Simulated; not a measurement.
Input

```yaml
crystal:
  lattice:
    - [0.0, 2.0373802651, 2.0373802651]
    - [2.0373802651, 0.0, 2.0373802651]
    - [2.0373802651, 2.0373802651, 0.0]
  atoms:
    - { symbol: Pt, position: [0.0, 0.0, 0.0] }
hamiltonian:
  xc: pbe
  pseudopotentials:
    kind: paw
    paw:
      Pt: "pseudopotentials/Pt.paw"
basis:
  ecutwfc: 420
  fft_grid_basis: typed
kpoints:
  mp_grid: { grid: [22, 22, 22], shift: [0, 0, 0] }
magnetization:
  spin_polarized: false
scf:
  occupations: { method: fermi_dirac, width: 0.1 }
output:
  stress: true
```

Output

```
Engine: dft, x86_64-unknown-linux-gnu
Pseudopotentials: kind: paw
Pseudopotential: Pt, paw, valence charge 18, recommended cutoff 420 eV (normal) 
Functional definition: PBE
  parameter kappa = 0.804
  parameter beta = 0.06672455060314922
  exchange = pbe_x(kappa = kappa, mu = beta*pi^2/3)
  correlation = pbe_c(beta = beta)
Crystal: 1 atoms, lattice volume = 16.914 Å³
Basis set: ecut = 420 eV, 331 PW (Γ)
Bands: 13, of which v1, the nominal top of the filled ones, is band 9 counted from 1 (8 counted from 0)
Symmetry: 48 space group operations
Space group: Fm-3m (ITA 225), of the structure as read, at distance tolerance 2.6e-5 Å
k-points: 328 of 10648
Non-local potential: Pt, projectors of the file, l = 0: 3, l = 1: 2, l = 2: 2, l = 3: 1
PAW form: soft (Blöchl's): semilocal exchange-correlation on the pseudo side does not see the compensation charge
PAW one-centre angular grid: Pt, 590 points (default); XC on 64 Gauss nodes
Initial density: superposition of atomic densities (neutral atoms: chi_scale 0, normalization atom), corrected by the library's trained network
Initial wavefunctions: pseudopotential atomic-orbital guess
Functional: x = pbe(κ = 0.804, μ = 0.2195149727645171), c = pbe(β = 0.06672455060314922)
SCF iter   1: F=—  HF=-12522.980692 eV  |F-HF|=—  |Δ(HF+E_count)|=         —  Δρ=3.42e-3  dr2=3.75e-4  ethr=1.77e-3  ⟨swp⟩=5.0  Hψ=22729  notcnv=0
SCF iter   2: F=—  HF=-12522.981139 eV  |F-HF|=—  |Δ(HF+E_count)|=   4.47e-4  Δρ=1.86e-3  dr2=1.13e-4  ethr=2.08e-6  ⟨swp⟩=2.5  Hψ=9069  notcnv=0
SCF iter   3: F=—  HF=-12522.981259 eV  |F-HF|=—  |Δ(HF+E_count)|=   1.20e-4  Δρ=1.35e-4  dr2=1.49e-6  ethr=6.27e-7  ⟨swp⟩=2.0  Hψ=5685  notcnv=0
SCF iter   4: F=—  HF=-12522.981254 eV  |F-HF|=—  |Δ(HF+E_count)|=   5.09e-6  Δρ=5.90e-5  dr2=4.31e-7  ethr=8.29e-9  ⟨swp⟩=2.2  Hψ=7264  notcnv=0
iter 5 did not close the SCF: its close was put off for the readings that it lacked (scf_convergence_deferred on its scf_iter line)
SCF iter   5: F=-12522.981254 eV  HF=-12522.981254 eV  |F-HF|=1.44e-8  |Δ(HF+E_count)|=   1.02e-7  Δρ=1.58e-5  dr2=2.02e-8  ethr=2.39e-9  ⟨swp⟩=2.2  Hψ=5748  notcnv=0
SCF iter   6: F=-12522.981254 eV  HF=-12522.981254 eV  |F-HF|=7.29e-10  |Δ(HF+E_count)|=   6.82e-9  Δρ=4.03e-6  dr2=9.03e-10  ethr=1.12e-10  ⟨swp⟩=2.0  Hψ=13233  notcnv=0
SCF 1 converged in 6 iterations: F = -12522.981254 eV  dr2 = 9.03e-10
SCF converged after 6 iterations
Free energy (F): -12522.981254 eV
Harris-Foulkes:  -12522.981254 eV  (|F-HF|=7.29e-10)
Internal energy: -12522.919291 eV  (E = F + TS)
E sigma→0 (E₀):  -12522.950272 eV
Entropy (-TS):   -0.061963 eV (-61.963 meV/atom)
Fermi energy:    20.051049 eV
--- Per-component energies (eV) ---
  E_band       = -179.464287
  E_kinetic    = 634.577758
  E_local      = -1612.029194  (includes V_loc(G=0)·N_el)
  E_nonlocal   = 199.981755
  E_hartree    = 593.570573
  E_xc         = -260.502445
  E_vxc        = -301.101617  (∫ρ·V_xc dr)
  E_paw        = -9453.749492  (= ΣΔE_a)
  E_vpaw       = -288.033546  (= ΣTr[D̂ρ^β])
  E_aug_tail   = 0.000215  (compensation charges beyond the density's cutoff)
  E_ewald      = -2624.768461
  E_smearing   = -0.061963  (= −TS)
  E_closure    = 0.000000  (closes the sum)
  Σ components = -12522.981254   (vs F -12522.981254, Δ=0.00e0)
--- Stress (GPa, compression-positive) ---
      -15.269968      -0.000000       0.000000
       -0.000000     -15.269968       0.000000
        0.000000      -0.000000     -15.269968
  P = ⅓ Tr σ = -15.2700 GPa (-152.700 kbar)
```

Timing: the PBE equation of state behind this took 6.1 s on one thread (processor not recorded). The program was a development build.
